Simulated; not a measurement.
**CeGa2: settings compared**

Input:

```yaml
crystal:
  lattice:
    - [4.241925, 0.0, 0.0]
    - [-2.120962, 3.673618, 0.0]
    - [0.0, 0.0, 4.356016]
  atoms:
    - { symbol: Ce, position: [0.0, 0.0, 0.0] }
    - { symbol: Ga, position: [0.6667, 0.3333, 0.5] }
    - { symbol: Ga, position: [0.3334, 0.6667, 0.5] }
  symmetry: { tolerance: 0.0003 }
kpoints:
  mp_grid: { grid: [5, 5, 4], shift: [0, 0, 0] }
magnetization:
  spin_polarized: false
scf:
  occupations: { method: methfessel_paxton, width: 0.0389 }
hamiltonian:
  pseudopotentials: { kind: paw }
  xc: pbe
basis:
  ecutwfc: 420
output:
  forces: true
  stress: true
  eigenvalues: true
relax:
  max_steps: 40
  cell: {}
```

Run with:

```bash
dft run input.yaml --threads 1 --pin off --max-ram 2560MiB --backend cpu --events-out ev --progress --plain --runs-dir out
```

Origin of the cell: a known structure type with other elements, at an estimated volume, so it need not be a known compound.

Output of this run (shortened):

```
Warning: the atoms were moved onto the symmetric positions of the space group found under crystal.symmetry.tolerance 3.0e-4 (fractional; no operation is sought that the atoms, as they stand i […]
band count auto-derived: 29 (N_el = 38.0; filled up to band 19; 23 by the electrons, moments and atoms)
Pseudopotentials: kind: paw
Pseudopotential: Ce, paw, valence charge 12, recommended cutoff 420 eV (normal), Ce.paw
Pseudopotential: Ga, paw, valence charge 13, recommended cutoff 420 eV (normal), Ga.paw
Functional definition: PBE
  exchange = pbe_x(kappa = kappa, mu = beta*pi^2/3)
  correlation = pbe_c(beta = beta)
Crystal: 3 atoms, lattice volume = 67.881 Å³
Basis set: ecut = 420 eV, 1305 PW (Γ), exchange–correlation on 60×60×60 points (8 copies of the dense FFT grid, shifted against one another)
Bands: 29, of which v1, the nominal top of the filled ones, is band 19 counted from 1 (18 counted from 0)
Symmetry: 24 space group operations
[… 6 lines left out …]
Initial density: superposition of atomic densities (chi_scale 0.1, normalization cell, long waves kept (reshape's long-wave potential 0.00 eV rms))
Functional: x = pbe(κ = 0.804, μ = 0.219515), c = pbe(β = 0.066725)
SCF iter   1: F=—  HF=-14147.062751 eV  Δρ=1.64e-1  dr2=1.21e1
SCF iter   2: F=—  HF=-14144.835073 eV  S|Δr|=    0.00e0  Δρ=2.49e-1  dr2=5.23e1  defer=45  recentre
SCF iter   3: F=—  HF=-14145.175139 eV  S|Δr|=    0.00e0  Δρ=1.27e-1  dr2=7.98e0  defer=18
SCF iter   4: F=—  HF=-14143.908289 eV  S|Δr|=    0.00e0  Δρ=9.14e-2  dr2=3.83e0  defer=29
SCF iter   5: F=—  HF=-14144.899356 eV  S|Δr|=    0.00e0  Δρ=2.63e-1  dr2=5.39e1  defer=31  recentre
[… 10 lines left out …]
SCF iter  16: F=—  HF=-14143.342402 eV  S|Δr|=    0.00e0  Δρ=1.67e-3  dr2=1.97e-3  defer=28
SCF iter  17: F=—  HF=-14143.342237 eV  S|Δr|=    0.00e0  Δρ=2.16e-4  dr2=3.13e-5  defer=28
SCF iter  18: F=—  HF=-14143.342230 eV  S|Δr|=    0.00e0  Δρ=9.12e-5  dr2=5.42e-6  defer=30
SCF iter  19: F=—  HF=-14143.342230 eV  S|Δr|=    0.00e0  Δρ=2.51e-5  dr2=3.52e-7  defer=30
SCF iter  20: F=-14143.342230 eV  HF=-14143.342230 eV  S|Δr|=    0.00e0  Δρ=6.01e-6  dr2=2.16e-8
relax step   1: F+E_penalty+E_count = -14143.342230 eV  Δ(F+E_penalty+E_count) = +0.000e0 eV  max|allowed force component| = 1.850e-16 eV/Å  Δτ_max = 0.0000 Å  P = -0.799 GPa  Ω = 67.881 Å³ […]
relax step   2: F+E_penalty+E_count = -14143.365442 eV  Δ(F+E_penalty+E_count) = -2.321e-2 eV  max|allowed force component| = 7.093e-17 eV/Å  Δτ_max = 0.0000 Å  P = +0.774 GPa  Ω = 65.855 Å³ […]
relax step   3: F+E_penalty+E_count = -14143.367100 eV  Δ(F+E_penalty+E_count) = -1.658e-3 eV  max|allowed force component| = 9.869e-17 eV/Å  Δτ_max = 0.0000 Å  P = -0.043 GPa  Ω = 66.534 Å³ […]
relax step   4: F+E_penalty+E_count = -14143.367118 eV  Δ(F+E_penalty+E_count) = -1.827e-5 eV  max|allowed force component| = 1.295e-16 eV/Å  Δτ_max = 0.0000 Å  P = -0.002 GPa  Ω = 66.489 Å³ […]
relax step   5: F+E_penalty+E_count = -14143.366829 eV  Δ(F+E_penalty+E_count) = +2.893e-4 eV  max|allowed force component| = 1.573e-16 eV/Å  Δτ_max = 0.0000 Å  P = -0.002 GPa  Ω = 66.489 Å³  stress off target by 3.57e-3 GPa […]
SCF 5 converged in 6 iterations: F = -14143.366829 eV  dr2 = 1.85e-11
basis re-selected at this cell: Δ(F+E_penalty+E_count) = +2.893e-4 eV, ΔP = +0.000 GPa vs the last step (what re-selecting the basis moved, of the pressure what is left beyond the Pulay corre […]
SCF converged after 6 iterations
Stability not checked: this state was not tested for a lower state beside it, because cold or Methfessel-Paxton smearing, or corrected tetrahedra, fill the levels in a way that the test cannot read (fill_not_monotonic; […]
Free energy (F): -14143.366829 eV
Harris-Foulkes:  -14143.366829 eV  (|F-HF|=3.64e-11)
Internal energy: -14143.365380 eV  (E = F + TS)
E sigma→0 (E₀):  -14143.366467 eV
Entropy (-TS):   -0.001449 eV (-0.483 meV/atom)
Fermi energy:    11.599601 eV
--- Per-component energies (eV) ---
  E_band       = -50.950685
  E_kinetic    = 605.322959
  E_local      = -4266.680138  (includes V_loc(G=0)·N_el)
  E_nonlocal   = 797.897413
  E_hartree    = 1978.050628
  E_xc         = -364.186133
  E_vxc        = -367.271390  (∫ρ·V_xc dr)
  E_paw        = -9449.178453  (= ΣΔE_a)
  E_vpaw       = -776.320686  (= ΣTr[D̂ρ^β])
  E_aug_tail   = -0.000210  (compensation charges beyond the density's cutoff)
  E_ewald      = -3444.591446
  E_smearing   = -0.001449  (= −TS)
  Σ components = -14143.366829   (vs F -14143.366829, Δ=0.00e0)
--- Forces (eV/Å), atoms counted from 1 ---
  atom   1  Ce    -0.000000    -0.000000     0.000000
  atom   2  Ga     0.000000     0.000000     0.000000
  atom   3  Ga    -0.000000    -0.000000    -0.000000
  max |Σ_I F_I| component: 4.63e-17 eV/Å
--- Stress (GPa, compression-positive) ---
       -0.001750      -0.000000      -0.000000
        0.000000      -0.001750       0.000000
       -0.000000       0.000000      -0.003574
  P = ⅓ Tr σ = -0.0024 GPa (-0.024 kbar)
--- Relaxed structure (4 steps of the walk, 4 accepted, 1 SCFs on fresh bases) ---
  F+E_penalty+E_count = -14143.366829 eV   max|allowed force component| = 1.573e-16 eV/Å   (the final SCF, on the basis selected at the relaxed cell)
  cell:  # Å, volume = 66.4889 Å³
    - [4.281593, -2.913e-7, -2.293e-18]
    - [-2.140796, 3.707968, 1.146e-18]
    - [-2.354e-18, 0.0, 4.188014]
  atoms:
    - { symbol: Ce, position: [0.0, 0.0, 0.0] }
    - { symbol: Ga, position: [0.666667, 0.333333, 0.5] }
    - { symbol: Ga, position: [0.333333, 0.666667, 0.5] }
```

The same input was run again with these changes:

1. `hamiltonian.dispersion` default → d3bjatm; `scf.occupations.width` 0.0389 → 0.001
2. `hamiltonian.pseudopotentials` { kind: paw } → { kind: nc }; `magnetization` { spin_polarized: false } → { noncollinear: true, spin_orbit: true }; `scf.initial_density.chi_scale` default → 0.3; typed moments: none
3. `scf.mixing.algorithm` default → broyden; `scf.mixing.beta` default → 0.1; `scf.mixing.ndim` default → 2
4. `scf.eigensolver.kind` default → davidson; `basis.precision` default → f64

```tsv
run	end	SCF iterations	volume (Å³/atom)	max force component (eV/Å)	moment (μB)	ΔE(σ→0) (meV/atom)
base	converged	46	22.16	0.000	–	0
1	converged	41	21.41	0.000	–	–
2	input refused	0	–	–	–	–
3	converged	91	22.16	0.000	–	0.00
4	converged	52	22.16	0.000	–	0.00
```

Energies are compared only where functional, datasets, charge and starting cell are the same.

Caveats of the base run: f shells without a U or exact exchange are poorly placed; no spin polarisation, so a magnetic state may lie lower; no spin-orbit coupling, though heavy elements are present; the k mesh is coarse if the cell is a metal; the relaxation held the start's symmetry, so the end may be a saddle point.

The base run ran for 5.4 s on 1 thread of AMD EPYC 9R45 96-Core Processor (Zen 5), with other jobs on the host, peak memory 0.38 GiB, from the program's own first density.
